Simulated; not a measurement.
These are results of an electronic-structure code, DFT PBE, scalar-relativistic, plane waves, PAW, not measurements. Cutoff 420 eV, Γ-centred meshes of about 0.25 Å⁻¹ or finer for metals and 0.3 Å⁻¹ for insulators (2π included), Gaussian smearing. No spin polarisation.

Temperature and zero-point effects are left out.

Two relaxed structures of CuRh₅:

A.

```
Cu Rh
1.0
     2.70082    0.00000    0.00000
    -1.35041    2.33898    0.00000
     0.00000    0.00000   13.09458
Cu Rh
1 5
Direct
  0.00000 0.00000 0.00000
  0.66667 0.33333 0.83666
  0.33333 0.66667 0.66895
  0.33333 0.66667 0.16334
  0.66667 0.33333 0.33105
  0.00000 0.00000 0.50000
```

B.

```
Cu Rh
1.0
     2.33773   -4.02433    0.00000
     2.33773    4.02433    0.00000
    -1.56376    0.00000    4.39679
Cu Rh
1 5
Direct
  0.00000 0.00000 0.00000
  0.33271 0.66729 0.00000
  0.66729 0.33271 0.00000
  0.50000 0.50000 0.50000
  0.16492 0.83508 0.50000
  0.83508 0.16492 0.50000
```

Question: Which placement of the atoms is lower in energy, and by how much?

Answer: A is lower, by 29 meV/atom. The two share one framework of sites and differ in which element sits where. A has Cu and Rh ordered on fcc sites, space group P-3m1 (No. 164), 13.8 Å³/atom and no gap on its mesh; B has Cu and Rh ordered on fcc sites, space group C2/m (No. 12), 13.8 Å³/atom and no gap. Counting all near atoms (those within 1.25 times the shortest distance at each site), A and B both have Cu 12, Rh 12. In A, Cu has 6 Rh at 2.65 Å and 6 Cu at 2.70 Å; around Rh on a site of symmetry 3m lie 3 Cu at 2.65 Å and 9 Rh at 2.69–2.70 Å; around Rh on a second site of symmetry 3m lie 12 Rh at 2.69–2.71 Å; 1 more site not described. In B, Cu is surrounded by 12 Rh at 2.68–2.70 Å; Rh on a site of symmetry 2 has 3 Cu at 2.68–2.70 Å and 9 Rh at 2.69–2.70 Å; around Rh on a site of symmetry 2/m lie 10 Rh at 2.69–2.70 Å and 2 Cu at 2.69 Å; 1 more site not described. Both come from trial cells of a structure search.

For metals, differences of a few meV/atom aren't resolved. Trial moments fell under 0.15 μB along the way in P-3m1 and C2/m; another start might hold them. Cells relaxed within their symmetry can be saddle points.

Wall times with 6 atoms in the input, where recorded: PBE single point (2 runs), 55 to 84 s each; PBE cell relaxation (2 runs), 3.5 to 6.8 min each. They ran on one thread of Intel Xeon at 2.5 GHz (Skylake/Cascade Lake). Launch command: `dft run input.yaml --threads 1 --pin off --max-ram 2560MiB --backend cpu --events-out ev --progress --plain --runs-dir out`. The times give a sense of scale, and aren't a controlled comparison. The hosts were shared, so the times are rough. The program was a development build.
